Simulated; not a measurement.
# CaSe: forces, levels, charges and fields

The system is CaSe, a known structure type filled with other elements, at an estimated volume. Wanted, at the geometry given: whether it is a metal or has a gap, how the charge is shared and how far the cell is from equilibrium.

Computed, not measured: unnamed code, DFT, PBE, no spin polarisation, plane waves, PAW.

**Measured values to compare with.**

From a printed reference work, monograph, original work of 1988, for a bulk crystal of CaSe at 2 K: band gap 3.85 eV (indirect).

The results are compared with them further down.

## Step 1: The system as given

Symmetry: Fm-3m, No. 225, cubic system. The conventional cell has a = 6.099 Å, b = 6.099 Å, c = 6.099 Å, α = 90.00°, β = 90.00°, γ = 90.00°. Around Ca (site symmetry m-3m) lie 6 Se at 3.05 Å. Se (site symmetry m-3m) has 6 Ca at 3.05 Å as nearest neighbours.

Structure file:

```
Ca Se
1.0
     0.00000    3.04947    3.04947
     3.04947    0.00000    3.04947
     3.04947    3.04947    0.00000
Ca Se
1 1
Cartesian
  0.0000 0.0000 0.0000
  3.0495 3.0495 3.0495
```

The run starts from a saved solution of this cell (checkpoint.read), perhaps found on another mesh.

## Step 2: The calculation

The input, input.yaml:

```yaml
crystal:
  lattice:
    - [0.0, 3.049474, 3.049474]
    - [3.049474, 0.0, 3.049474]
    - [3.049474, 3.049474, 0.0]
  atoms:
    - { symbol: Ca, position: [0.0, 0.0, 0.0] }
    - { symbol: Se, position: [0.5, 0.5, 0.5] }
  symmetry: { tolerance: 0.0003 }
kpoints:
  mp_grid: { grid: [7, 7, 7], shift: [0, 0, 0] }
  band_path:
    path:
      - [0.375, 0.375, 0.75]
      - [0.0, 0.0, 0.0]
      - [0.5, 0.5, 0.5]
      - [0.5, 0.25, 0.75]
      - [0.5, 0.0, 0.5]
    npoints: 13
magnetization:
  spin_polarized: false
scf:
  occupations: { method: fermi_dirac }
  lower_state_search: "off"
  max_iter: 200
hamiltonian:
  pseudopotentials: { kind: paw }
  xc: pbe
basis:
  ecutwfc: 420
  fft_grid_basis: typed
output:
  forces: true
  stress: true
  eigenvalues: true
  bader: true
  populations: true
  elf: true
  write_potential: true
  volumetric_format: npy
  dos:
    e_range: [-12, 8]
    de: 0.05
    projected: { site_lists: { Ca: [Ca], Se: [Se] } }
checkpoint:
  read: saved_state
```

The program printed:

```text
Warning: checkpoint.read: basis.xc_grid differs: saved 1, current 2 (points along each axis for each point of the dense box; where the key is left out runs that use forces, runs that use the stress, dielectric runs by a finite field, finite-displacement phonons, runs of phonons.displacement_patterns under a GGA or a meta-GGA, phonons by method: dfpt, dielectric runs by the response, runs on support functions, runs on PAW files under a meta-GGA or a hybrid on one, runs at kind: all_electron or under a hybrid on a GGA, runs under a text's formulas of a gradient, and runs on PAW files that evaluate rPW86 or Becke's exchange or LYP's correlation can take a finer level, which can go by the root key accuracy; a number is taken as typed: the saved number, typed, holds this deck to the state's level, where the deck is accepted there); the SCF iterates at this deck's level from the saved density; a trajectory continued from that state goes on on another energy surface; basis.xc_grid: 1, typed and accepted, keeps it on the saved one
Warning: RAYON_NUM_THREADS=1 ignored (pool sized by the plan → 1); use --threads N
Engine: dft, x86_64-unknown-linux-gnu
Pseudopotentials: kind: paw
Pseudopotential: Ca, paw, valence charge 10, recommended cutoff 420 eV (normal), Ca.paw
Pseudopotential: Se, paw, valence charge 16, recommended cutoff 420 eV (normal), Se.paw
Functional definition: PBE
  parameter kappa = 0.804
  parameter beta = 0.06672455060314922
  exchange = pbe_x(kappa = kappa, mu = beta*pi^2/3)
  correlation = pbe_c(beta = beta)
Crystal: 2 atoms, lattice volume = 56.716 Å³
Basis set: ecut = 420 eV, 1067 PW (Γ), exchange–correlation on 60×60×60 points (8 copies of the dense FFT grid, shifted against one another)
Bands: 17, of which v1, the nominal top of the filled ones, is band 13 counted from 1 (12 counted from 0)
Symmetry: 48 space group operations
Space group: Fm-3m (ITA 225), of the structure as read, at distance tolerance 1.2e-3 Å
k-points: 20 of 343
Non-local potential: Ca, projectors of the file, l = 0: 3, l = 1: 2, l = 2: 2
Non-local potential: Se, projectors of the file, l = 0: 2, l = 1: 2, l = 2: 3, l = 3: 1
PAW form: soft (Blöchl's): semilocal exchange-correlation on the pseudo side does not see the compensation charge
PAW one-centre angular grid: Ca, 110 points (default); XC on 64 Gauss nodes
PAW one-centre angular grid: Se, 590 points (default); XC on 64 Gauss nodes
Initial density: read from a saved state, or passed on in memory by an earlier SCF of this step, an earlier step, the calling program or the single point that the run made first
Initial wavefunctions: pseudopotential atomic-orbital guess
Functional: x = pbe(κ = 0.804, μ = 0.2195149727645171), c = pbe(β = 0.06672455060314922)
iter 1 solved again at ethr=2.74e-7 eV; its pass at ethr=3.10e-3 eV (dr2=7.12e-5 eV) is discarded
SCF iter   1: F=—  HF=-7289.965900 eV  |F-HF|=—  |Δ(HF+E_count)|=         —  Δρ=4.43e-4  dr2=1.74e-4  ethr=2.74e-7  ⟨swp⟩=3.0  Hψ=2778  notcnv=0
eigensolver tolerance schedule calibrated: the retry pair's looser diagonalisation under-reported the residual by θ = 0.59 (0.15/decade); ethr = c·dr2/N_el runs at the constant in force after the calibration composes with the one it found (an armed cap, an earlier calibration), c = 4.7e-2
preconditioner: auto → none  [insulator: Δε(μ)=2.267 eV  Ē_g=8.519 eV  σ=0.100 eV  W_gap=1.00  n_scr=14 (ndim 8)  ℏωp=13.9 eV  f_vac=0.005  D(μ)=0.00/eV (n_scr^D=0)  ε∞_Penn≈3.7]
SCF iter   2: F=—  HF=-7289.965956 eV  |F-HF|=—  |Δ(HF+E_count)|=   5.58e-5  Δρ=2.22e-4  dr2=1.67e-5  ethr=2.74e-7  ⟨swp⟩=2.0  Hψ=480  notcnv=0
SCF iter   3: F=—  HF=-7289.965977 eV  |F-HF|=—  |Δ(HF+E_count)|=   2.15e-5  Δρ=1.14e-4  dr2=3.71e-6  ethr=3.03e-8  ⟨swp⟩=2.0  Hψ=600  notcnv=0
SCF iter   4: F=—  HF=-7289.965992 eV  |F-HF|=—  |Δ(HF+E_count)|=   1.46e-5  Δρ=2.65e-5  dr2=2.09e-7  ethr=6.72e-9  ⟨swp⟩=2.9  Hψ=582  notcnv=0
SCF iter   5: F=-7289.965993 eV  HF=-7289.965993 eV  |F-HF|=1.04e-8  |Δ(HF+E_count)|=   8.14e-7  Δρ=3.17e-6  dr2=2.94e-9  ethr=1.81e-10  ⟨swp⟩=8.3  Hψ=2401  notcnv=0
SCF 1 converged in 5 iterations: F = -7289.965993 eV  dr2 = 2.94e-9
NSCF: frozen V_eff on 53 k-points
SCF converged after 5 iterations
Free energy (F): -7289.965993 eV
Harris-Foulkes:  -7289.965993 eV  (|F-HF|=1.04e-8)
Internal energy: -7289.965992 eV  (E = F + TS)
E sigma→0 (E₀):  -7289.965992 eV
Entropy (-TS):   -0.000001 eV (-0.001 meV/atom)
Fermi energy:    7.202475 eV
--- Per-component energies (eV) ---
  E_band       = -537.099668
  E_kinetic    = 396.163282
  E_local      = -3321.167436  (includes V_loc(G=0)·N_el)
  E_nonlocal   = -533.163344
  E_hartree    = 1518.128035
  E_xc         = -242.242209
  E_vxc        = -270.407395  (∫ρ·V_xc dr)
  E_paw        = -2769.196524  (= ΣΔE_a)
  E_vpaw       = 155.220987  (= ΣTr[D̂ρ^β])
  E_aug_tail   = -0.000585  (compensation charges beyond the density's cutoff)
  E_ewald      = -2338.487210
  E_smearing   = -0.000001  (= −TS)
  E_closure    = 0.000000  (closes the sum)
  Σ components = -7289.965993   (vs F -7289.965993, Δ=0.00e0)
--- Forces (eV/Å), atoms counted from 1 ---
  atom   1  Ca    -0.00000000     0.00000000    -0.00000000
  atom   2  Se     0.00000000    -0.00000000     0.00000000
  max |Σ_I F_I| component: 2.07e-30 eV/Å
--- Stress (GPa, compression-positive) ---
       -2.902070       0.000000      -0.000000
        0.000000      -2.902070       0.000000
       -0.000000      -0.000000      -2.902070
  P = ⅓ Tr σ = -2.9021 GPa (-29.021 kbar)
--- Band table (eV; the first three rows and the last of 20) ---
  k-point 0: bands = ["-39.7133", "-39.7133", "-39.7091", "-39.7091", "-39.7091", "-33.9864", "-14.9617", "-14.9617", "-14.9617", "-5.4308", "6.0704", "6.0704", "6.0704", "8.9485", "9.7870", "9.7870", "9.7870"]
  k-point 1: bands = ["-39.7134", "-39.7134", "-39.7091", "-39.7091", "-39.7091", "-33.9857", "-14.9755", "-14.9627", "-14.9627", "-5.3373", "5.2079", "5.8224", "5.8224", "9.5206", "10.0228", "10.0228", "10.2417"]
  k-point 2: bands = ["-39.7134", "-39.7134", "-39.7091", "-39.7091", "-39.7091", "-33.9840", "-15.0063", "-14.9650", "-14.9650", "-5.1152", "3.9767", "5.3806", "5.3806", "9.7778", "10.5866", "10.5866", "11.5773"]
  k-point 19: bands = ["-39.7134", "-39.7133", "-39.7091", "-39.7091", "-39.7090", "-33.9811", "-15.0019", "-15.0018", "-14.9812", "-4.8938", "4.1591", "4.1992", "4.8410", "10.0002", "10.7890", "11.2320", "11.5370"]
--- Löwdin populations: 2 sites ---
  site symbol       q [e]
     0     Ca      8.4398
     1     Se     17.2940
  spilling = 0.010235 (of n_electrons = 26.000000)
--- Bader charges: 2 sites ---
  site symbol  charge [e]  shift [e]
     0     Ca      1.4750     0.0001
     1     Se     -1.4750     0.0001
  estimated error of the sums over rays = 2.0e-4 e
```

Wall time 16 s (1 thread of an x86-64 CPU, shared host); peak memory 0.38 GiB.

## Step 3: Forces and stress

All forces vanish by the symmetry of the sites.

Principal stresses (compression positive): -2.90, -2.90, -2.90 GPa; their mean, the pressure, is -2.90 GPa.

## Step 4: Band structure

bands.tsv at the labelled points (eV, zero at the valence-band top on the path):

| point | band 11 | band 12 | band 13 | band 14 | band 15 | band 16 |
| --- | --- | --- | --- | --- | --- | --- |
| K | -2.03 | -1.83 | -0.98 | 3.31 | 5.35 | 5.44 |
| Γ | 0.00 | 0.00 | 0.00 | 2.88 | 3.72 | 3.72 |
| L | -2.95 | -1.01 | -1.01 | 4.36 | 5.21 | 5.26 |
| W | -1.78 | -1.78 | -1.48 | 4.30 | 4.30 | 4.98 |
| X | -2.29 | -0.85 | -0.85 | 2.22 | 4.66 | 4.86 |

The same bands between the corners:

```
distance (1/Å)  band 13  band 14
          0.00    -0.98     3.31
          0.17    -1.03     4.16
          0.34    -0.98     4.67
          0.50    -0.83     4.26
          0.67    -0.56     3.95
          0.84    -0.22     3.55
          1.01    -0.03     3.00
          1.16    -0.02     2.96
          1.30    -0.17     3.36
          1.44    -0.40     3.54
          1.57    -0.64     3.67
          1.71    -0.84     3.88
          1.85    -0.97     4.17
          1.98    -1.01     4.36
          2.10    -1.01     4.37
          2.21    -1.02     4.37
          2.32    -1.05     4.36
          2.43    -1.13     4.33
          2.55    -1.26     4.32
          2.66    -1.44     4.30
          2.75    -1.47     4.08
          2.83    -1.41     3.64
          2.91    -1.30     3.21
          2.99    -1.15     2.82
          3.07    -1.00     2.51
          3.15    -0.89     2.30
          3.23    -0.85     2.22
```

## Step 5: States by energy

Counts of states in windows (eV from the Fermi level; tetrahedra), total and projected:

| from | to | total | Ca s | Se p |
| --- | --- | --- | --- | --- |
| -4.0 | -3.5 | 0.49 | 0.09 | 0.38 |
| -3.5 | -3.0 | 1.29 | 0.15 | 1.08 |
| -3.0 | -2.5 | 0.69 | 0.02 | 0.62 |
| -2.5 | -2.0 | 2.38 | 0.02 | 2.22 |
| -2.0 | -1.5 | 1.01 | 0.00 | 0.95 |
| -1.5 | -1.0 | 0.14 | 0.00 | 0.13 |
| -1.0 | -0.5 | 0.00 | 0.00 | 0.00 |
| -0.5 | 0.0 | 0.00 | 0.00 | 0.00 |
| 0.0 | 0.5 | 0.00 | 0.00 | 0.00 |
| 0.5 | 1.0 | 0.00 | 0.00 | 0.00 |
| 1.0 | 1.5 | 0.04 | 0.00 | 0.00 |
| 1.5 | 2.0 | 0.23 | 0.00 | 0.00 |

The bands computed are complete only to about 2.6 eV above the Fermi level.

## Step 6: Atomic charges

By element, from the tables in the log (a charge is positive for electrons lost): Löwdin charges also hold the electrons that the projection spills.

| element | atoms | Bader charge (e) | Bader volume (Å³) | Löwdin charge (e) |
| --- | --- | --- | --- | --- |
| Ca | 1 | +1.47 | 15.0 | +1.56 |
| Se | 1 | -1.47 | 41.7 | -1.29 |

Löwdin charges rest on a small set of atomic orbitals that misses 1.0 % of the electrons, so they need not add up to the cell's charge and can differ from Bader's even in sign.

## Step 7: Maps of the fields

Maps in the plane spanned by b and c at height 0.500 along a (axes of the input's cell), one cell: b runs left to right (13 points from zero), c bottom to top (13 points), 60° apart. Near the nuclei they are pseudo-fields.

Valence density. Ten steps from '0' (0.03 e/Å³) to '9' (35.10 e/Å³), finer at the low end (step k begins (100^(k/10) - 1)/99 of the way up):
```
0000000000000
0000100000000
0001111100000
0011233210000
0001367421000
0001379842100
0001248973100
0000124763100
0000012332110
0000001111100
0000000001000
0000000000000
0000000000000
```

ELF. Values, 13 rows by 13 columns:
```
0.10 0.24 0.43 0.55 0.57 0.50 0.33 0.16 0.07 0.05 0.05 0.05 0.06
0.16 0.43 0.65 0.74 0.76 0.76 0.71 0.56 0.28 0.09 0.03 0.03 0.05
0.21 0.55 0.74 0.78 0.80 0.80 0.79 0.77 0.67 0.38 0.10 0.03 0.05
0.19 0.57 0.76 0.80 0.80 0.77 0.78 0.80 0.79 0.70 0.38 0.09 0.05
0.13 0.50 0.76 0.80 0.77 0.57 0.48 0.69 0.80 0.79 0.67 0.28 0.07
0.09 0.33 0.71 0.79 0.78 0.48 0.13 0.24 0.69 0.80 0.77 0.56 0.16
0.09 0.16 0.56 0.77 0.80 0.69 0.24 0.13 0.48 0.78 0.79 0.71 0.33
0.13 0.07 0.28 0.67 0.79 0.80 0.69 0.48 0.57 0.77 0.80 0.76 0.50
0.19 0.05 0.09 0.38 0.70 0.79 0.80 0.78 0.77 0.80 0.80 0.76 0.57
0.21 0.05 0.03 0.10 0.38 0.67 0.77 0.79 0.80 0.80 0.78 0.74 0.55
0.16 0.05 0.03 0.03 0.09 0.28 0.56 0.71 0.76 0.76 0.74 0.65 0.43
0.10 0.06 0.05 0.05 0.05 0.07 0.16 0.33 0.50 0.57 0.55 0.43 0.24
0.08 0.10 0.16 0.21 0.19 0.13 0.09 0.09 0.13 0.19 0.21 0.16 0.10
```

Atoms within 0.2 Å of the plane, in fractions of b and c: Se at (0.50, 0.50).

Along short contacts, where the density is least:

| contact | length (Å) | minimum at (fraction) | density (e/Å³) | ELF |
| --- | --- | --- | --- | --- |
| Ca1–Se2 | 3.050 | 0.45 | 0.138 | 0.12 |

```
fraction  Ca1–Se2
     0.2     2.65
     0.3    0.592
     0.4    0.155
     0.5    0.163
     0.6    0.324
     0.7    0.709
     0.8     2.88
```

(Smooth valence density in e/Å³ at fractions of each contact.)

## Step 8: Summary of results

```
                                      quantity                 value
                                 largest force            0.000 eV/Å
                                      pressure              -2.9 GPa
formation energy (elements from separate runs)         -2.01 eV/atom
                           gap (mesh and path)     2.22 eV, indirect
                              least direct gap               2.88 eV
                                 Bader charges  Ca +1.47, Se -1.47 e
```

**Reading.** There is a gap of 2.22 eV, with the least direct gap at 2.88 eV. Gaps from semilocal functionals tend to lie below the measured ones. At -2.9 GPa the cell is stretched and would shrink. At the density minimum between Ca and Se (3.05 Å) the ELF is 0.12 and the density 0.14 e/Å³, a closed-shell (ionic or weak) contact. By Bader's partition Ca gives up most (+1.47 e) and Se takes most (-1.47 e).

Measured gap of CaSe: 3.85 eV (indirect; 2 K; a printed reference work, monograph, original work of 1988). This calculation gives 2.22 eV (-42.3 %). The calculation is for zero temperature, without spin-orbit coupling, at a pressure of -2.9 GPa, and reads a Kohn-Sham gap on the points sampled.
